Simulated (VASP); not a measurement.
Runs of VASP 6.6.1 on Ni5C2. The cell holds a slab with vacuum, 7 atoms: a = 2.492 Å, b = 2.492 Å, c = 24.336 Å, α = 90.00°, β = 90.00°, γ = 120.00°. The cell was built by a generator and needn't be a form met in nature.

```csv
level,potentials or basis,gap on the mesh (eV),moment (μB),largest force (eV/Å)
LDA,"VASP PAW LDA potentials, release 64 (Ni, C)",none,3.20,0.73
PBE+TS,"VASP PAW PBE potentials, release 64 (Ni, C)",none,3.42,(a)
PBE+D4,"VASP PAW PBE potentials, release 64 (Ni, C)",none,3.42,0.26
PBE+D3(BJ),"VASP PAW PBE potentials, release 64 (Ni, C)",none,3.42,0.26
PBE,"VASP PAW PBE potentials, release 64 (Ni, C)",none,3.42,0.24
```

Alike in all rows: task single point; spin collinear, ferromagnetic start; cell as given; k mesh 12 × 12 × 1; cutoff (eV) 520; smearing fermi-dirac 0.05 eV.

Q: Estimate the missing entries.

A: (a) 0.46.

Caveats: atom-pairwise D2, TS and ULG terms overbind metals (some runs).

A gap of «none» marks a metal or a gap under the smearing width.

Run times: 5 timed runs behind this (inputs of 7 atoms) needed 9.7 to 12 min of wall time each (median 11 min), on one MPI rank of Intel Xeon Platinum 8488C (Sapphire Rapids). Of these: PBE+D4 single point, 9.7 min; PBE single point, 12 min. Each time covers all that its run computed. The hosts were shared, so the times are rough.
